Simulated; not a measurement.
input.yaml

```yaml
crystal:
  lattice:
    - [1.7460475177, 0.0, 0.0]
    - [0.0, 1.7460475177, 0.0]
    - [0.0, 0.0, 1.7460475177]
  atoms:
    - { symbol: C, position: [0.0, 0.0, 0.0] }
hamiltonian:
  xc: r2scan
  pseudopotentials:
    kind: paw
    paw:
      C: "pseudopotentials/C.paw"
basis:
  ecutwfc: 500
  fft_grid_basis: typed
kpoints:
  mp_grid: { grid: [20, 20, 20], shift: [0, 0, 0] }
magnetization:
  spin_polarized: false
scf:
  occupations: { method: fermi_dirac, width: 0.1 }
  lower_state_search: "off"
output:
  stress: true
```

Terminal output

```
Engine: dft, x86_64-unknown-linux-gnu
Pseudopotentials: kind: paw
Pseudopotential: C, paw, valence charge 4, recommended cutoff 500 eV (meta_gga) 
Functional definition: r2SCAN
  parameter k0 = 0.174
  parameter k1 = 0.065
  parameter a1 = 4.9479
  exchange = r2scan_x(k0 = k0, k1 = k1, a1 = a1)
  correlation = r2scan_c
Crystal: 1 atoms, lattice volume = 5.323 Å³
Basis set: ecut = 500 eV, 147 PW (Γ), exchange–correlation on 60×60×60 points (64 copies of the dense FFT grid, shifted against one another)
Bands: 6, of which v1, the nominal top of the filled ones, is band 2 counted from 1 (1 counted from 0)
Symmetry: 48 space group operations
Space group: Pm-3m (ITA 221), of the structure as read, at distance tolerance 1.7e-5 Å
k-points: 286 of 8000
Non-local potential: C, projectors of the file, l = 0: 2, l = 1: 2, l = 2: 1
PAW form: soft (Blöchl's): semilocal exchange-correlation on the pseudo side does not see the compensation charge
PAW frozen core: C, regenerated for the run's functional (the file was generated under x = pbe(κ = 0.804, μ = 0.2195149727645171), c = pbe(β = 0.06672455060314922))
PAW one-centre angular grid: C, 302 points (default); XC on 239 of its mesh's 2573 points in the sphere
Initial density: superposition of atomic densities (neutral atoms: chi_scale 0, normalization atom), corrected by the library's trained network
Initial wavefunctions: pseudopotential atomic-orbital guess
Functional: x = r2scan, c = r2scan; τ floored in thin density (d = 2e-4 eV/Å³)
SCF iter   1: F=-248.729033 eV  HF=-248.686266 eV  |F-HF|=4.28e-2  |Δ(HF+E_count)|=         —  Δρ=7.46e-3  dr2=5.09e-4  dr2_τ=8.46e-2  ethr=1.77e-3  ⟨swp⟩=5.0  Hψ=14026  notcnv=0
SCF iter   2: F=-248.730737 eV  HF=-248.730103 eV  |F-HF|=6.33e-4  |Δ(HF+E_count)|=   4.38e-2  Δρ=4.76e-3  dr2=2.66e-4  dr2_τ=3.01e-5  ethr=1.27e-5  ⟨swp⟩=2.0  Hψ=5699  notcnv=0  defer=21
SCF iter   3: F=-248.730782 eV  HF=-248.730757 eV  |F-HF|=2.55e-5  |Δ(HF+E_count)|=   6.53e-4  Δρ=7.97e-4  dr2=1.60e-5  dr2_τ=4.88e-6  ethr=6.65e-6  ⟨swp⟩=2.0  Hψ=2283  notcnv=0  defer=21
SCF iter   4: F=-248.730785 eV  HF=-248.730781 eV  |F-HF|=3.44e-6  |Δ(HF+E_count)|=   2.44e-5  Δρ=3.47e-4  dr2=2.76e-6  dr2_τ=3.31e-7  ethr=4.01e-7  ⟨swp⟩=2.0  Hψ=2284  notcnv=0  defer=21
iter 5 did not close the SCF: its close was put off for the readings that it lacked (scf_convergence_deferred on its scf_iter line)
SCF iter   5: F=-248.730785 eV  HF=-248.730785 eV  |F-HF|=1.81e-8  |Δ(HF+E_count)|=   3.80e-6  Δρ=2.07e-5  dr2=9.87e-9  dr2_τ=1.87e-9  ethr=6.91e-8  ⟨swp⟩=2.0  Hψ=2281  notcnv=0  defer=21
SCF iter   6: F=-248.730785 eV  HF=-248.730785 eV  |F-HF|=1.45e-9  |Δ(HF+E_count)|=   1.86e-8  Δρ=6.73e-6  dr2=1.03e-9  dr2_τ=1.11e-10  ethr=2.47e-10  ⟨swp⟩=1.0  Hψ=4851  notcnv=0
SCF 1 converged in 6 iterations: F = -248.730785 eV  dr2 = 1.03e-9
SCF converged after 6 iterations
Free energy (F): -248.730785 eV
Harris-Foulkes:  -248.730785 eV  (|F-HF|=1.45e-9)
Internal energy: -248.720056 eV  (E = F + TS)
E sigma→0 (E₀):  -248.725421 eV
Entropy (-TS):   -0.010729 eV (-10.729 meV/atom)
Fermi energy:    15.350870 eV
--- Per-component energies (eV) ---
  E_band       = 23.731483
  E_kinetic    = 88.575047
  E_local      = -35.010515  (includes V_loc(G=0)·N_el)
  E_nonlocal   = 26.639684
  E_hartree    = 5.531860
  E_xc         = -47.251978
  E_vxc        = -65.553745  (∫ρ·V_xc dr)
  E_paw        = -99.985955  (= ΣΔE_a)
  E_vpaw       = -5.559281  (= ΣTr[D̂ρ^β])
  E_aug_tail   = 0.000003  (compensation charges beyond the density's cutoff)
  E_vtau       = 3.576687  (kinetic-family band-sum trace: ∫τ·v_τ [+ j·A + Jᵃ·Aᵃ] dr)
  E_ewald      = -187.193429
  E_core_change = -0.024774  (= ΣΔE_core)
  E_smearing   = -0.010729  (= −TS)
  E_closure    = 0.000000  (closes the sum)
  Σ components = -248.730785   (vs F -248.730785, Δ=0.00e0)
--- Stress (GPa, compression-positive) ---
       19.432196       0.000000       0.000000
        0.000000      19.432196       0.000000
        0.000000      -0.000000      19.432196
  P = ⅓ Tr σ = 19.4322 GPa (194.322 kbar)
```

Command:

```sh
dft run input.yaml --threads 1 --pin off --max-ram 3584MiB --backend cpu --events-out ev --progress --plain --runs-dir out
```

On 1 thread of Intel(R) Xeon(R) Platinum 8259CL CPU @ 2.50GHz (Skylake/Cascade Lake) (shared host) this took about 2.8 s of wall time and 2.8 s of CPU time.
